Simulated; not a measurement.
**What a trial cell of NaAl5O2 relaxes into**

Computed with DFT PBE, scalar-relativistic, plane waves, PAW. Cutoff 420 eV, Gaussian smearing, Γ-centred meshes. Cell and atoms relax first on a coarse mesh, the cell is then made exact in the group found at 0.06 to 0.08 Å, and last on a converged mesh; the steps can't lower the symmetry of their start. No spin polarisation.

This trial cell of NaAl5O2 was written down by chemical analogy (P-6m2, No. 187). Its size is a guess.

```cif
data_structure
_symmetry_space_group_name_H-M 'P-6m2'
_symmetry_Int_Tables_number 187
_cell_length_a 2.9000
_cell_length_b 2.9000
_cell_length_c 14.4000
_cell_angle_alpha 90.000
_cell_angle_beta 90.000
_cell_angle_gamma 120.000
_cell_volume 104.88
loop_
_atom_site_label
_atom_site_type_symbol
_atom_site_symmetry_multiplicity
_atom_site_Wyckoff_symbol
_atom_site_fract_x
_atom_site_fract_y
_atom_site_fract_z
_atom_site_occupancy
Na1 Na 1 a 0.00000 0.00000 0.00000 1
Al1 Al 2 i 0.66667 0.33333 0.17700 1
Al2 Al 2 g 0.00000 0.00000 0.66150 1
Al3 Al 1 d 0.33333 0.66667 0.50000 1
O1 O 2 h 0.33333 0.66667 0.11460 1
```

The zero of energy is the elements' standard structures at the same level (O₂ as a molecule); no fitted shifts are applied.

**Question.** Which structure results?

**Answer.** The symmetry stays P-6m2 (No. 187). The volume per atom grows by 1.1 %, from 13.1 to 13.3 Å³. The shortest distance goes from 1.90 Å (Al–O) to 1.97 Å (Al–O). Conventional cell: a = 2.902 Å, c = 14.535 Å. Na has 6 O at 2.38 Å and 6 Na at 2.90 Å; around Al on a site of symmetry 3m lie 3 O at 1.97 Å and 9 Al at 2.78–2.90 Å; Al on a second site of symmetry 3m is surrounded by 12 Al at 2.78–2.90 Å; Al on a site of symmetry -6m2 has 12 Al at 2.87–2.90 Å; O is surrounded by 3 Al at 1.97 Å and 3 Na at 2.38 Å.

```cif
data_structure
_symmetry_space_group_name_H-M 'P 1'
_symmetry_Int_Tables_number 1
_cell_length_a 2.9022
_cell_length_b 2.9022
_cell_length_c 14.5355
_cell_angle_alpha 90.000
_cell_angle_beta 90.000
_cell_angle_gamma 120.000
_cell_volume 106.02
loop_
_atom_site_label
_atom_site_type_symbol
_atom_site_fract_x
_atom_site_fract_y
_atom_site_fract_z
_atom_site_occupancy
Na1 Na 0.00000 0.00000 0.00000 1
Al1 Al 0.66667 0.33333 0.18774 1
Al2 Al 0.66667 0.33333 0.81226 1
Al3 Al 0.00000 0.00000 0.65989 1
Al4 Al 0.00000 0.00000 0.34011 1
Al5 Al 0.33333 0.66667 0.50000 1
O1 O 0.33333 0.66667 0.11651 1
O2 O 0.33333 0.66667 0.88349 1
```

**Question.** Give its energy and gap.

**Answer.** The formation energy is −1.11 eV/atom and the gap on the 12×12×2 mesh of the 8-atom cell is 0 eV (a metal).

The last run used Gaussian smearing of 0.10 eV. A later test with randomly moved atoms came back to the same energy, though modes that don't fit the test's cell weren't probed. Another cell of the same search, in R-3m, lies 69 meV/atom lower, so this cell isn't the stable form at this level.

Wall times, where recorded: PBE single point (2 runs, 8 atoms), 6.2 to 6.3 s each; PBE cell relaxation (3 runs, 8 to 16 atoms), 9.8 to 66 s each. They ran on one thread of Intel Xeon 6975P-C (Granite Rapids). Launch command: `dft run input.yaml --threads 1 --pin off --max-ram 2560MiB --backend cpu --events-out ev --progress --plain --runs-dir out`. The times give a sense of scale, and aren't a controlled comparison. The hosts were shared, so the times are rough. The program was a development build.
